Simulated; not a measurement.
# Pressure against volume in LiSi4

It was reached by relaxing an invented guess, and it needn't be the stable form of this composition.

Theory: DFT PBE, scalar-relativistic, plane waves, PAW. The final run on the 5-atom cell used 420 eV, a Γ-centred 8×8×10 mesh, 0.10 eV smearing and no spin polarisation.

```cif
data_structure
_symmetry_space_group_name_H-M 'P 1'
_symmetry_Int_Tables_number 1
_cell_length_a 5.1155
_cell_length_b 5.1155
_cell_length_c 3.7813
_cell_angle_alpha 107.334
_cell_angle_beta 107.334
_cell_angle_gamma 74.399
_cell_volume 88.39
loop_
_atom_site_label
_atom_site_type_symbol
_atom_site_fract_x
_atom_site_fract_y
_atom_site_fract_z
_atom_site_occupancy
Li1 Li 0.00000 0.00000 0.50000 1
Si1 Si 0.85927 0.47449 0.18192 1
Si2 Si 0.14073 0.52551 0.81808 1
Si3 Si 0.52551 0.14073 0.81808 1
Si4 Si 0.47449 0.85927 0.18192 1
```

The cell was set to several volumes, with shape and atoms relaxed at each where symmetry leaves them free. Pressure is positive in compression, and energies count from the lowest row. No row has a gap on its mesh.

```
row  V (Å³/atom)  P (GPa)  ΔE (meV/atom)
  1       15.556    10.34           61.6
  2       16.086     7.23           32.6
  3       16.617        ?              ?
  4       17.147     2.17            3.4
  5       17.677    -0.01            0.0
  6       18.208    -1.89            3.3
  7       18.738    -3.42           11.7
  8       19.445    -5.18           30.8
```

Problem. Find B = −V·ΔP/ΔV from rows 4 and 6 and from rows 1 and 2, and from the two its slope B′ and its value B0 at zero pressure.

Solution. Rows 4 and 6 give −(17.147 + 18.208)/2 × (-1.89 − (2.17))/(18.208 − 17.147) = 67.6 GPa at a mean pressure of 0.14 GPa. Rows 1 and 2 give −(15.556 + 16.086)/2 × (7.23 − (10.34))/(16.086 − 15.556) = 92.8 GPa at a mean pressure of 8.79 GPa. So B′ = (92.8 − 67.6)/(8.79 − (0.14)) = 2.91 and B0 = 67.6 − 2.91 × (0.14) = 67.2 GPa. A third-order Birch–Murnaghan fit to all the energies gives B0 = 64.0 GPa and B′ = 3.4.

Problem. Estimate the pressure and energy of row 3.

Solution. From row 5, V0 = 17.677 × (1 + (-0.01)/67.2) = 17.674 Å³/atom. Murnaghan's form P = (B0/B′)·[(V0/V)^B′ − 1] gives (67.2/2.91) × [(17.674/16.617)^2.91 − 1] = 4.54 GPa; the computed pressure is 4.70 GPa, so the estimate is off by -0.16 GPa. The work of compression from row 4, with the mean of the two pressures, gives ΔE = 3.4 + (4.54 + 2.17)/2 × (17.147 − 16.617)/160.2 × 1000 = 14.5 meV/atom (1 eV/Å³ = 160.2 GPa); the computed value is 14.7 meV/atom.

The cell is a metal run without spin; a magnetic state may lie lower. All volumes keep the k mesh of the relaxed cell. A later test with randomly moved atoms came back to the same energy, though modes that don't fit the test's cell weren't probed.

Wall times with 5 atoms in the input, where recorded: PBE cell relaxation, 55 s; PBE fixed-volume relaxation (7 runs), 47 s to 2.1 min each. They ran on one thread of Arm Neoverse V2. Launch command: `dft run input.yaml --threads 1 --pin off --max-ram 2560MiB --backend cpu --events-out ev --progress --plain --runs-dir out`. The times give a sense of scale, and aren't a controlled comparison. The hosts were shared with other jobs. The program was a development build.
